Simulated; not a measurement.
Relaxed sheet of Nb₂NF₂ (a trial structure of the M2XT2 fcc type):

```xyz
5
Lattice="3.2516 0.0000 0.0000 -1.6258 2.8160 0.0000 0.0000 0.0000 34.0000" Properties=species:S:1:pos:R:3 pbc="T T F"
Nb    0.0000    1.8773   18.0179
Nb    1.6258    0.9387   15.9821
N     0.0000    0.0000   17.0000
F     1.6258    0.9387   19.3407
F     0.0000    1.8773   14.6593
```

Computed with DFT PBE+D3(BJ), scalar-relativistic, plane waves, PAW. Settings: cutoff 420 eV, Γ-centred mesh 12×12×1 on the computed 5-atom cell, Gaussian smearing of 0.10 eV; no spin polarisation. The sheet is isolated along c (Coulomb cut-off).

Atoms relax at each strain; stress is positive in compression. Unstrained: gap none (metal or semimetal), thickness 4.681 Å.

Q: How does it respond to biaxial strain of -4, -2, +2, +4, +7 %?

A:
```
strain (%)  ΔE (meV/cell)  σxx (N/m)  σyy (N/m) gap thickness (Å)
        -4          244.5      11.60      11.60  none (metal or semimetal)          4.882
        -2           57.7       5.37       5.37  none (metal or semimetal)          4.778
        +2           53.9      -3.33      -3.33  none (metal or semimetal)          4.575
        +4          151.0      -5.53      -5.53  none (metal or semimetal)          4.462
        +7          456.1     -11.25     -11.25  none (metal or semimetal)          4.352
```

Spin polarisation was left out, and a magnetic state may lie lower.

Wall time of the runs with 5 atoms in the input, where recorded: PBE+D3(BJ) relaxation (5 runs), 48 to 70 s each; PBE+D3(BJ) cell relaxation, 69 s. They ran on one thread (processor not recorded). Each time covers all that its run computed. The program was a development build.
